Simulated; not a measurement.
Computed with DFT PBE, scalar-relativistic, plane waves, PAW. Settings: cutoff 420 eV, Γ-centred meshes spaced at most about 0.3 Å⁻¹ (2π included), Gaussian smearing. No spin polarisation in the final relaxations.

Temperature and zero-point effects are left out.

Compare these two cells of AgI, each relaxed at this level.

A.

```
Ag I
1.0
     7.99888    0.00000    0.00000
     0.00000    7.99888    0.00000
     0.00000    0.00000    4.44403
Ag I
4 4
Direct
  0.66646 0.66646 0.50000
  0.16646 0.83354 0.25000
  0.33354 0.33354 0.00000
  0.83354 0.16646 0.75000
  0.82987 0.82987 0.00000
  0.32987 0.67013 0.75000
  0.17013 0.17013 0.50000
  0.67013 0.32987 0.25000
```

B.

```
Ag I
1.0
     0.00000    3.31255    3.31255
     3.31255    0.00000    3.31255
     3.31255    3.31255    0.00000
Ag I
1 1
Direct
  0.00000 0.00000 0.00000
  0.25000 0.25000 0.25000
```

Question: Which form is favoured at zero pressure, and by what margin per atom?

Answer: B is lower, by 66 meV/atom. A has space group P4_12_12 (No. 92), 35.5 Å³/atom and a gap of 1.07 eV on its mesh; B has the zinc blende type, space group F-43m (No. 216), 36.3 Å³/atom and a gap of 1.34 eV. In A, Ag has 4 I at 2.89–2.91 Å; I is surrounded by 4 Ag at 2.89–2.91 Å. In B, around Ag lie 4 I at 2.87 Å; around I lie 4 Ag at 2.87 Å. Both come from invented guesses. The part of the Crystallography Open Database at hand lists AgI in space groups No. 11, 129, 183, 186, 216 and others; sharing a group (F-43m) doesn't make a cell the listed structure.

These runs have no spin–orbit coupling, which can matter for I. Kohn–Sham gaps at this level usually fall short of measured ones. The missing spin–orbit coupling can work the other way here.

Of two of the runs behind this (PBE cell relaxation; inputs of 2 to 8 atoms), the shorter took 87 s of wall time and the longer 95 s, on one thread of Arm Neoverse V1 or Intel Xeon 6975P-C (Granite Rapids). Launch command: `dft run input.yaml --threads 1 --pin off --max-ram 2560MiB --backend cpu --events-out ev --progress --plain --runs-dir out`. The hosts were shared, and the program was a development build.
